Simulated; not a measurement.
Two free-standing sheets computed with an electronic-structure code: BSe (GaSe-type monolayer, relaxed with r2SCAN, a = 3.243 Å); RuF₂ (1T monolayer, relaxed with r2SCAN, a = 3.227 Å). Levels count from the vacuum; they are Kohn-Sham or hybrid levels of free sheets, without interface dipoles, strain from stacking or quasiparticle shifts. The cells were built from prototypes, so some may not be known phases; no magnetic order is allowed.

```
    level  BSe valence top (eV)  BSe conduction bottom (eV)  RuF2 valence top (eV)  RuF2 conduction bottom (eV)
      PBE                 -5.63                       -2.97                  -5.02                        -4.15
   r2SCAN                 -5.88                       -2.89                  -5.41                        -3.89
    HSE06                 -6.15                       -2.67                  -6.44                        -3.12
HSE06+SOC                 -6.00                       -2.67                  -6.42                        -3.09
     PBE0                 -6.50                       -2.31                  -6.86                        -2.73
```

**Question.** Work out the band offsets of the pair with HSE06+SOC.

**Answer.** Valence offset: -6.00 − (-6.42) = 0.42 eV, with BSe on top. Conduction offset: |-2.67 − (-3.09)| = 0.42 eV, with RuF₂ lower.

**Question.** Which type of alignment is that, and where do carriers collect?

**Answer.** Type II: holes collect in BSe and electrons in RuF₂, across an interlayer gap of -3.09 − (-6.00) = 2.91 eV. The levels disagree: PBE type I, r2SCAN type I, HSE06 type II, HSE06+SOC type II, PBE0 type II.

**Question.** What is the lattice mismatch?

**Answer.** (3.227 − 3.243)/3.243 = -0.5 %, small enough for a commensurate stack with little strain.

**Question.** Do the edges of RuF₂ straddle the water redox levels at pH 0, −4.44 and −5.67 eV?

**Answer.** The conduction bottom, -3.09 eV, lies 1.35 eV above H⁺/H₂, and the valence top, -6.42 eV, 0.75 eV below O₂/H₂O: yes, before overpotentials and solvation.

Only the levels marked +SOC include spin-orbit coupling.

Where an edge lies off the special points, it is a point of the mesh or the k point where a search put PBE's edge or least direct gap, reused for the other functionals, whose own edges may lie a little apart; PBE's own value is read along its path and can be a few hundredths of an eV high.

The meshes of the hybrids are coarse, so their gaps aren't converged to the digits shown.

Time and hardware: 14 timed runs behind this (inputs of 3 to 4 atoms) took 3.2 to 58 s of wall time each (median 27 s), on 2 threads of AMD EPYC 7R13 (Zen 3), plus one NVIDIA H100 GPU for 10 of the runs. For example: PBE band structure (2 runs), 3.2 to 7.8 s each on 2 threads; r2SCAN single point (2 runs), 6.8 to 12 s each on 2 threads; r2SCAN relaxation (2 runs), 23 to 29 s each on one NVIDIA H100 GPU, with 2 threads; PBE0 single point (2 runs), 24 to 45 s each on one NVIDIA H100 GPU, with 2 threads; HSE06 single point (2 runs), 33 to 36 s each on one NVIDIA H100 GPU, with 2 threads; PBE relaxation (2 runs), 26 to 58 s each on one NVIDIA H100 GPU, with 2 threads. This isn't a like-for-like benchmark. The hosts were shared, so the times are rough. The program was a development build.
